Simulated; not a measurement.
input.yaml

```yaml
crystal:
  lattice:
    - [0.0, 3.2380799619, 3.2380799619]
    - [3.2380799619, 0.0, 3.2380799619]
    - [3.2380799619, 3.2380799619, 0.0]
  atoms:
    - { symbol: Sn, position: [0.5, 0.5, 0.5] }
    - { symbol: Sn, position: [0.75, 0.75, 0.75] }
hamiltonian:
  xc: lda
  pseudopotentials:
    kind: paw
    paw:
      Sn: "pseudopotentials/Sn.paw"
basis:
  ecutwfc: 150
  fft_grid_basis: typed
kpoints:
  mp_grid: { grid: [9, 9, 9], shift: [0, 0, 0] }
magnetization:
  spin_polarized: false
scf:
  occupations: { method: fermi_dirac, width: 0.1 }
  lower_state_search: "off"
output:
  stress: true
  write_density: true
  write_potential: true
  elf: true
  volumetric_format: npy
```

and its output:

```
Warning: basis.ecutwfc = 150 eV is below the records' recommended 420 eV, and the density's cutoff is lower with it unless basis.ecutrho_ratio is high enough to keep the records' density cutoff: compare with a run at a higher cutoff
Warning: the record states the generating functional pbe (its physics header spells it `PBE`), which answers neither for hamiltonian.xc's functional nor for the lda family's — results may be inconsistent (PPs are generated against a specific XC)
Engine: dft, x86_64-unknown-linux-gnu
Pseudopotentials: kind: paw
Pseudopotential: Sn, paw, valence charge 14, recommended cutoff 420 eV (normal) 
Functional definition: SPW92
  exchange = slater_x
  correlation = pw_c
Crystal: 2 atoms, lattice volume = 67.904 Å³
Basis set: ecut = 150 eV, 283 PW (Γ)
Bands: 18, of which v1, the nominal top of the filled ones, is band 14 counted from 1 (13 counted from 0)
Symmetry: 48 space group operations
Space group: Fd-3m (ITA 227), of the structure as read, at distance tolerance 4.1e-5 Å
k-points: 35 of 729
Non-local potential: Sn, projectors of the file, l = 0: 2, l = 1: 2, l = 2: 2, l = 3: 2
PAW form: soft (Blöchl's): semilocal exchange-correlation on the pseudo side does not see the compensation charge
PAW frozen core: Sn, regenerated for the run's functional, and the local potential with it (the file was generated under x = pbe(κ = 0.804, μ = 0.2195149727645171), c = pbe(β = 0.06672455060314922))
PAW one-centre angular grid: Sn, 590 points (default); XC on 64 Gauss nodes
Initial density: superposition of atomic densities (neutral atoms: chi_scale 0, normalization atom), corrected by the library's trained network
Initial wavefunctions: pseudopotential atomic-orbital guess
Functional: x = slater, c = lda
SCF iter   1: F=—  HF=-11692.786794 eV  |F-HF|=—  |Δ(HF+E_count)|=         —  Δρ=2.13e-1  dr2=1.74e1  ethr=1.77e-3  ⟨swp⟩=4.8  Hψ=2639  notcnv=0
SCF iter   2: F=—  HF=-11680.142992 eV  |F-HF|=—  |Δ(HF+E_count)|=    1.26e1  Δρ=6.24e-2  dr2=1.01e0  ethr=1.77e-3  ⟨swp⟩=3.8  Hψ=2214  notcnv=0
SCF iter   3: F=—  HF=-11679.404591 eV  |F-HF|=—  |Δ(HF+E_count)|=   7.38e-1  Δρ=1.35e-2  dr2=4.94e-2  ethr=1.77e-3  ⟨swp⟩=2.0  Hψ=1268  notcnv=0
SCF iter   4: F=—  HF=-11679.384669 eV  |F-HF|=—  |Δ(HF+E_count)|=   1.99e-2  Δρ=1.11e-3  dr2=6.73e-4  ethr=1.76e-4  ⟨swp⟩=2.3  Hψ=1009  notcnv=0
SCF iter   5: F=—  HF=-11679.384581 eV  |F-HF|=—  |Δ(HF+E_count)|=   8.82e-5  Δρ=4.77e-5  dr2=2.36e-6  ethr=2.40e-6  ⟨swp⟩=2.0  Hψ=1119  notcnv=0
SCF iter   6: F=—  HF=-11679.384580 eV  |F-HF|=—  |Δ(HF+E_count)|=   1.17e-6  Δρ=2.27e-6  dr2=3.31e-9  ethr=3.57e-10  ⟨swp⟩=9.7  Hψ=4514  notcnv=0
SCF iter   7: F=-11679.384580 eV  HF=-11679.384580 eV  |F-HF|=9.09e-12  |Δ(HF+E_count)|=  1.89e-10  Δρ=2.08e-7  dr2=2.35e-11  ethr=1.18e-11  ⟨swp⟩=3.7  Hψ=3017  notcnv=0
SCF 1 converged in 7 iterations: F = -11679.384580 eV  dr2 = 2.35e-11
SCF converged after 7 iterations
Free energy (F): -11679.384580 eV
Harris-Foulkes:  -11679.384580 eV  (|F-HF|=9.09e-12)
Internal energy: -11679.376256 eV  (E = F + TS)
E sigma→0 (E₀):  -11679.380418 eV
Entropy (-TS):   -0.008324 eV (-4.162 meV/atom)
Fermi energy:    7.626769 eV
--- Per-component energies (eV) ---
  E_band       = -318.909019
  E_kinetic    = 533.411143
  E_local      = -2231.537385  (includes V_loc(G=0)·N_el)
  E_nonlocal   = -114.627846
  E_hartree    = 1196.283773
  E_xc         = -792.546817
  E_vxc        = -237.937353  (∫ρ·V_xc dr)
  E_paw        = -7923.625670  (= ΣΔE_a)
  E_vpaw       = -660.784848  (= ΣTr[D̂ρ^β])
  E_aug_tail   = -0.000013  (compensation charges beyond the density's cutoff)
  E_ewald      = -2347.583239
  E_core_change = 0.849796  (= ΣΔE_core)
  E_smearing   = -0.008324  (= −TS)
  E_closure    = 0.000000  (closes the sum)
  Σ components = -11679.384580   (vs F -11679.384580, Δ=0.00e0)
--- Stress (GPa, compression-positive) ---
       -1.978738       0.000000       0.000000
        0.000000      -1.978738      -0.000000
       -0.000000       0.000000      -1.978738
  P = ⅓ Tr σ = -1.9787 GPa (-19.787 kbar)
--- Band table (eV; the first three rows and the last of 35) ---
  k-point 0: bands = ["-18.5984", "-18.5984", "-17.0221", "-17.0221", "-17.0221", "-16.4093", "-16.4093", "-16.4093", "-15.9876", "-15.9876", "-3.8334", "5.1742", "8.0462", "8.0462", "8.0462", "10.0279", "10.0279", "10.0279"]
  k-point 1: bands = ["-18.6320", "-18.6320", "-18.1295", "-17.1097", "-17.0314", "-17.0314", "-16.6903", "-16.6903", "-16.2903", "-16.2903", "-3.7223", "4.4339", "7.7127", "7.8102", "7.8102", "10.3087", "10.3087", "10.3417"]
  k-point 2: bands = ["-18.1258", "-18.1258", "-18.0399", "-17.3407", "-17.3407", "-16.8861", "-16.8159", "-16.8159", "-16.5943", "-16.5943", "-3.3697", "3.0366", "7.1430", "7.1430", "7.4616", "10.8664", "10.8664", "11.3645"]
  k-point 34: bands = ["-17.2068", "-17.0704", "-16.9726", "-16.8506", "-16.7731", "-16.3810", "-16.1988", "-15.9698", "-15.6706", "-15.2385", "-1.2111", "-0.3127", "4.6122", "5.0708", "10.4782", "10.7777", "11.7497", "12.8875"]
```

Launched by

```sh
dft run input.yaml --threads 2 --pin off --max-ram 5120MiB --backend cpu --events-out ev --progress --plain --runs-dir out
```

On 2 threads of Intel(R) Xeon(R) 6975P-C (Granite Rapids) (shared host) this took about 0.39 s of wall time and 0.61 s of CPU time, with 0.29 GiB at the peak.
